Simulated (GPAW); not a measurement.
# CuO (P6_3/mmc) in GPAW: single point with PBE

Aim: the single point of CuO with PBE.

Everything below comes from runs of GPAW 26.7.0. Logs are shortened: lines on timing, memory, paths and dates and some standing lists are left out, and cuts for length are marked. The log counts tension as positive stress, the text compression.

## Step 1: The structure

Symmetry: P6_3/mmc, No. 194, hexagonal system. The conventional cell has a = 3.180 Å, b = 3.180 Å, c = 4.431 Å, α = 90.00°, β = 90.00°, γ = 120.00°. Cu (site symmetry -3m) is surrounded by 6 O at 2.14 Å and 2 Cu at 2.22 Å. O (site symmetry -6m2) has 6 Cu at 2.14 Å as nearest neighbours.

Measurements of this composition are mostly on another form, of space group No. 15.

## Step 2: Single point, PBE

The input, run.py:

```python
from ase.dft.bandgap import bandgap
from ase.io import write
from ase.spacegroup import crystal
from ase.units import GPa
from gpaw import GPAW, PW

# Cu 2a
# O 2c
atoms = crystal(['Cu', 'O'],
                basis=[[0.0, 0.0, 0.0],
                       [0.3333333333, 0.6666666667, 0.25]],
                spacegroup=194, setting=1,  # P6_3/mmc
                cellpar=[3.1795331, 3.1795331, 4.43149073, 90.0, 90.0, 120.0],
                primitive_cell=True)

calc = GPAW(mode=PW(800),
            xc='PBE',
            kpts={'size': (15, 15, 10), 'gamma': True},
            occupations={'name': 'fermi-dirac', 'width': 0.05},
            nbands=33,
            convergence={'density': 1e-05, 'energy': 1e-05},
            maxiter=75,
            txt='gpaw.txt')
atoms.calc = calc
energy = atoms.get_potential_energy()
forces = atoms.get_forces()
stress = atoms.get_stress()
calc.write('gs.gpw')
write('result.traj', atoms)
print(f'Energy: {energy:.6f} eV')
print('Forces (eV/A):')
print(forces.round(4))
print('Stress (GPa):', (stress / GPa).round(3))
print('Fermi level:', round(calc.get_fermi_level(), 4), 'eV')
print(f'Gap: {bandgap(calc)[0]:.4f} eV, direct: {bandgap(calc, direct=True)[0]:.4f} eV')
```

Potentials or basis: GPAW PAW data sets (gpaw-data 1.2.1), pw.

Run with:

```console
$ OMP_NUM_THREADS=1 python run.py
```

gpaw.txt:

```text
__  _  _
 | _ |_)|_||  |
 |__||  | ||/\| - 26.7.0

Input parameters:
  mode=PW(ecut=800.0),
  convergence={'density': 1e-05, 'energy': 1e-05},
  kpts=MonkhorstPack(size=(15, 15, 10), gamma=True),
  maxiter=75,
  nbands=33,
  occupations=Occupations(name='fermi-dirac', width=0.05),
  xc=XC(name='PBE')

Diagonalizing LCAO Hamiltonian
Converting LCAO to pw mode

            O

       Cu
         O

       Cu

Atoms  # Å, Bohr magnetons
|   | symbol |         x |        y |        z |    initial magnetic moments |
|---|--------|-----------|----------|----------|-----------------------------|
| 0 |     Cu |  0.000000 | 0.000000 | 0.000000 | ( 0.0000,  0.0000,  0.0000) |
| 1 |     Cu |  0.000000 | 0.000000 | 2.215745 | ( 0.0000,  0.0000,  0.0000) |
| 2 |      O | -0.000000 | 1.835704 | 1.107873 | ( 0.0000,  0.0000,  0.0000) |
| 3 |      O |  1.589767 | 0.917852 | 3.323618 | ( 0.0000,  0.0000,  0.0000) |

Unit cell  # Å
| periodic |         x |        y |        z |  lengths |     angles |
|----------|-----------|----------|----------|----------|------------|
|      yes |  3.179533 | 0.000000 | 0.000000 | 3.179533 |  90.000000 |
|      yes | -1.589767 | 2.753556 | 0.000000 | 3.179533 |  90.000000 |
|      yes |  0.000000 | 0.000000 | 4.431491 | 4.431491 | 120.000000 |

Number of symmetries: 12
Symmetry operations  # r_c * U_cc + t_c -> r_c
|    | kind |            matrix            |
|----|------|------------------------------|
|  0 |  σ   |  1, 1, 0,  0,-1, 0,  0, 0, 1 |
|  1 |  S6  |  1, 1, 0, -1, 0, 0,  0, 0,-1 |
|  2 |  E   |  1, 0, 0,  0, 1, 0,  0, 0, 1 |
|  3 |  C2  |  1, 0, 0, -1,-1, 0,  0, 0,-1 |
|  4 |  C2  |  0, 1, 0,  1, 0, 0,  0, 0,-1 |
|  5 |  C3  |  0, 1, 0, -1,-1, 0,  0, 0, 1 |
|  6 |  S6  |  0,-1, 0,  1, 1, 0,  0, 0,-1 |
|  7 |  σ   |  0,-1, 0, -1, 0, 0,  0, 0, 1 |
|  8 |  σ   | -1, 0, 0,  1, 1, 0,  0, 0, 1 |
|  9 |  i   | -1, 0, 0,  0,-1, 0,  0, 0,-1 |
| 10 |  C3  | -1,-1, 0,  1, 0, 0,  0, 0, 1 |
| 11 |  C2  | -1,-1, 0,  0, 1, 0,  0, 0,-1 |

BZ-sampling:
  Number of BZ points: 2250
  Number of IBZ points: 238

  Monkhorst-Pack size: [15, 15, 10]
  Monkhorst-Pack shift: [0.0, 0.0, 0.05]

K-points  # in reciprocal-cell coordinates
|     |                                coordinates |     weight |
|-----|--------------------------------------------|------------|
|   0 | (  0.00000000,   0.00000000,   0.00000000) | 0.00044444 |
|   1 | (  0.00000000,   0.00000000,   0.10000000) | 0.00088889 |
|   2 | (  0.00000000,   0.00000000,   0.20000000) | 0.00088889 |
|   3 | (  0.00000000,   0.00000000,   0.30000000) | 0.00088889 |
|   4 | (  0.00000000,   0.00000000,   0.40000000) | 0.00088889 |
|   5 | (  0.00000000,   0.00000000,   0.50000000) | 0.00044444 |
|   6 | (  0.06666667,   0.00000000,  -0.40000000) | 0.00266667 |
|   7 | (  0.06666667,   0.00000000,  -0.30000000) | 0.00266667 |
|   8 | (  0.06666667,   0.00000000,  -0.20000000) | 0.00266667 |
|   9 | (  0.06666667,   0.00000000,  -0.10000000) | 0.00266667 |
| ... |                                            |            |
| 237 | (  0.46666667,   0.46666667,   0.50000000) | 0.00266667 |

Plane wave coefficients: 2025
Cutoff: 800.0 eV

Spin-components: 1 (collinear spins)
Bands:           33
Projectors:      22
Spin-degeneracy: 2
Datatype:        complex128

Parallelization:
  kpt:    1
  domain: 1
  band:   1

Density:
  Valence electrons: 34.0
  Components: 1
  Grid points: [21 21 30]
  Charge: 0.0  # |e|

Potential:
  Grid points: [21 21 30]

species:
  Cu:
    name:    Copper
    Z:       29.0
    valence: 11
    core:    18
    charge:  0.0  # [|e|]
    compensation charges:
      type: gauss
      rc: 0.33  # [Å]
      lmax: 2
    cutoffs:
      filter: 2.06  # [Å]
      core: 2.43  # [Å]
    projectors
    | kind |    occ | energy [eV] | rcut [Å] |
    |------|--------|-------------|----------|
    |   4s |  1.000 |      -4.609 |    1.164 |
    |   4p |  0.000 |      -0.698 |    1.164 |
    |   3d | 10.000 |      -5.039 |    1.058 |
    |    s |        |      22.603 |    1.164 |
    |    p |        |      26.513 |    1.164 |
    |    d |        |      22.172 |    1.058 |

    Using partial waves for Cu as LCAO basis

  O:
    name:    Oxygen
    Z:       8.0
    valence: 6
    core:    2
    charge:  0.0  # [|e|]
    compensation charges:
      type: gauss
      rc: 0.21  # [Å]
      lmax: 2
    cutoffs:
      filter: 1.17  # [Å]
      core: 0.83  # [Å]
    projectors
    | kind |    occ | energy [eV] | rcut [Å] |
    |------|--------|-------------|----------|
    |   2s |  2.000 |     -23.961 |    0.688 |
    |   2p |  4.000 |      -9.029 |    0.598 |
    |    s |        |       3.251 |    0.688 |
    |    p |        |      18.182 |    0.598 |
    |    d |        |       0.000 |    0.619 |

    Using partial waves for O as LCAO basis

Reference energy: -94124.608285  # eV

eigensolver:
  PPCG
  Converge bands: occupied
  niter=2

density mixing:
  MSR1-Mixer
  Pratt-step length: 0.05
  Maximum mixing coefficient: 0.75
  Old densities: 10
  SVD Regularization: 0.005
  Good broyden scale: 1.0
  Trust region scale: 1.0
  Backstep threshold: 4.0
  History deletion threshold: 6.0
  Fourier metric: weight=20.0, sigma=0.015

occupation numbers:
  Fermi-Dirac:
    width: 0.0500  # eV

poisson solver:
  ecut: 6400.0  # eV

xc functional:
  name: PBE with 2 nearest neighbor stencil

convergence criteria:
- Maximum integral of absolute [dens]ity change: 1e-05 electrons / valence electron
- Maximum [total energy] change in last 3 cyles: 1e-05 eV / valence electron
- Maximum integral of absolute [eigenst]ate change: 4e-08 eV^2 / valence electron
maximum number of iterations: 75

SCF iterations
|iter     | |      energy | eigst |  dens |
|---------|-|-------------|-------|-------|
|iter:   1| |  -23.985860 | +0.10 |       |
|iter:   2| |  -21.591086 | -1.84 | -0.89 |
|iter:   3| |  -18.532470 | -1.23 | -0.98 |
|iter:   4| |  -18.441478 | -2.92 | -1.56 |
|iter:   5| |  -18.419070 | -2.96 | -1.75 |
|iter:   6| |  -18.426969 | -3.61 | -2.24 |
|iter:   7| |  -18.408991 | -3.95 | -2.14 |
|iter:   8| |  -18.409018 | -5.72 | -2.87 |
|iter:   9| |  -18.408969c| -5.87 | -3.14 |
|iter:  10| |  -18.408970c| -7.93c| -4.23 |
|iter:  11| |  -18.408970c| -8.31c| -4.58 |
|iter:  12| |  -18.408970c| -9.09c| -5.45c|

Converged in 12 steps
Energy contributions relative to reference atoms: (reference = -94124.608285)

Energy contributions:
  Kinetic:           6.714580
  Coulomb:         -10.547041
  Zero:              0.598107
  External:          0.000000
  Xc:              -15.159198
  Entropy:          -0.030835
  Spinorbit:         0.000000
  ----------------------------
  Free energy:     -18.424387
  Extrapolated:    -18.408970

dipole moment: (-6.851581, -11.867287, -9.549428)  # |e|*Ang

Fermi level: 6.587
Eigenvalues  # (at kpt = [0.000, 0.000, 0.000])
| band index |      eig [eV] | occ [0-2] |
|------------|---------------|-----------|
|          0 |       -12.640 |     2.000 |
|        ... |               |           |
|          8 |         4.071 |     2.000 |
|          9 |         4.071 |     2.000 |
|         10 |         4.365 |     2.000 |
|         11 |         4.365 |     2.000 |
|         12 |         4.984 |     2.000 |
|         13 |         5.125 |     2.000 |
|         14 |         5.125 |     2.000 |
|         15 |         6.466 |     1.835 |
|         16 |         7.180 |     0.000 |
|         17 |         7.180 |     0.000 |
|         18 |         8.008 |     0.000 |
|         19 |        11.647 |     0.000 |
|         20 |        17.987 |     0.000 |
|         21 |        18.821 |     0.000 |
|         22 |        18.821 |     0.000 |
|         23 |        24.268 |     0.000 |
|        ... |               |           |
|         32 |        31.535 |     0.000 |

No gap
No difference between direct/indirect transitions

Forces  # eV/Ang
|        x |        y |        z |
|----------|----------|----------|
|  0.00000 | -0.00000 |  0.00000 |  # Cu   0
|  0.00000 |  0.00000 |  0.00000 |  # Cu   1
| -0.00000 | -0.00000 |  0.00002 |  # O    2
|  0.00000 |  0.00000 | -0.00002 |  # O    3

Stress tensor  # eV/Ang^3
|         x |         y |         z |
|-----------|-----------|-----------|
|  0.051701 | -0.000000 |  0.000000 |
| -0.000000 |  0.051701 |  0.000000 |
|  0.000000 |  0.000000 | -0.245025 |

# Writing to gs.gpw (mode='')
```

Run time: 7.2 min. Hardware: 1 thread of AMD EPYC 7R43 (Zen 3), shared host; peak memory 0.51 GiB.

What came out:

```yaml
Free_energy: -18.4244 eV
Pressure: 7.6 GPa
Band_gap_on_the_k_mesh: none (metal or under the smearing width)
```

Stress tensor (GPa, compression positive):
```
-8.28  0.00  0.00
 0.00 -8.28  0.00
 0.00  0.00 39.26
```

Levels at points of the mesh, in eV from the Fermi level:
```
           k point  band 14  band 15  band 16  band 17  band 18  band 19  band 20  band 21
(0.00, 0.00, 0.00)    -1.46    -1.46    -0.12     0.59     0.59     1.42     5.06    11.40
(0.00, 0.00, 0.50)    -2.31    -0.15    -0.15    -0.15    -0.15     4.17     4.17    13.87
```

Caveat: with this Cu data set, volumes or pressures lay over 1.5 % or 2 GPa off other programs in two to four cells of ten; the run has no spin polarisation; semilocal functionals often make such compounds metallic where correlation or magnetic order opens a gap, which also shifts bond lengths.
